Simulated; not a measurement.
Theory: DFT PBE, scalar-relativistic, plane waves, PAW. All cells share a 420 eV cutoff and Γ-centred k meshes spaced about 0.3 Å⁻¹ or finer (0.25 for metals, 2π included). No spin polarisation in the final relaxations.

All energies are static (0 K, no zero-point motion). All come from trial cells, and lower structures may exist.

Question: Order these relaxed structures of LaZr4O3 by energy, lowest first, with the energy over the lowest of them.
A.

```cif
data_structure
_symmetry_space_group_name_H-M 'P-3m1'
_symmetry_Int_Tables_number 164
_cell_length_a 3.2123
_cell_length_b 3.2123
_cell_length_c 14.4473
_cell_angle_alpha 90.000
_cell_angle_beta 90.000
_cell_angle_gamma 120.000
_cell_volume 129.11
loop_
_atom_site_label
_atom_site_type_symbol
_atom_site_symmetry_multiplicity
_atom_site_Wyckoff_symbol
_atom_site_fract_x
_atom_site_fract_y
_atom_site_fract_z
_atom_site_occupancy
La1 La 1 a 0.00000 0.00000 0.00000 1
Zr1 Zr 2 d 0.66667 0.33333 0.40043 1
Zr2 Zr 2 d 0.66667 0.33333 0.79405 1
O1 O 2 c 0.00000 0.00000 0.30900 1
O2 O 1 b 0.00000 0.00000 0.50000 1
```

B.

```cif
data_structure
_symmetry_space_group_name_H-M 'I4/mmm'
_symmetry_Int_Tables_number 139
_cell_length_a 3.3885
_cell_length_b 3.3885
_cell_length_c 22.9185
_cell_angle_alpha 90.000
_cell_angle_beta 90.000
_cell_angle_gamma 90.000
_cell_volume 263.14
loop_
_atom_site_label
_atom_site_type_symbol
_atom_site_symmetry_multiplicity
_atom_site_Wyckoff_symbol
_atom_site_fract_x
_atom_site_fract_y
_atom_site_fract_z
_atom_site_occupancy
La1 La 2 a 0.00000 0.00000 0.00000 1
Zr1 Zr 4 e 0.50000 0.50000 0.11270 1
Zr2 Zr 4 e 0.00000 0.00000 0.20671 1
O1 O 2 b 0.50000 0.50000 0.00000 1
O2 O 4 e 0.00000 0.00000 0.10876 1
```

C.

```cif
data_structure
_symmetry_space_group_name_H-M 'P-3m1'
_symmetry_Int_Tables_number 164
_cell_length_a 3.3267
_cell_length_b 3.3267
_cell_length_c 13.6352
_cell_angle_alpha 90.000
_cell_angle_beta 90.000
_cell_angle_gamma 120.000
_cell_volume 130.68
loop_
_atom_site_label
_atom_site_type_symbol
_atom_site_symmetry_multiplicity
_atom_site_Wyckoff_symbol
_atom_site_fract_x
_atom_site_fract_y
_atom_site_fract_z
_atom_site_occupancy
La1 La 1 a 0.00000 0.00000 0.00000 1
Zr1 Zr 2 d 0.33333 0.66667 0.59570 1
Zr2 Zr 2 d 0.33333 0.66667 0.21542 1
O1 O 1 b 0.00000 0.00000 0.50000 1
O2 O 2 d 0.33333 0.66667 0.87840 1
```

Answer: C (0 meV/atom), B (121 meV/atom), A (255 meV/atom). Forms: C P-3m1; B I4/mmm; A P-3m1. Counting O atoms around La and Zr (those within 1.25 times the shortest such distance or 1.15 times the sum of covalent radii; a plus sign parts nearer from farther groups; the shortest distance is added where it is long for a bond; a slash parts the counts of unlike sites): C has La 6, Zr 3; B has La 6, Zr 1/5; A has La 2+12 from 4.5 Å, Zr 3/6.

In P-3m1 at 16.3 Å³/atom, I4/mmm, P-3m1 at 16.1 Å³/atom an odd number of electrons in the primitive cell allows no gap without spin; a larger cell or a magnetic state could open one. Cells relaxed within their symmetry can be saddle points. Some candidate types were left out of the draw beforehand, so a known form may be missing.

Time and hardware: 6 of the runs behind this (PBE cell relaxation; inputs of 8 atoms) took 29 s to 3.3 min of wall time each (median 63 s), on one thread of Intel Xeon 6975P-C (Granite Rapids). Launch command: `dft run input.yaml --threads 1 --pin off --max-ram 2560MiB --backend cpu --events-out ev --progress --plain --runs-dir out`. The hosts were shared, and the program was a development build.
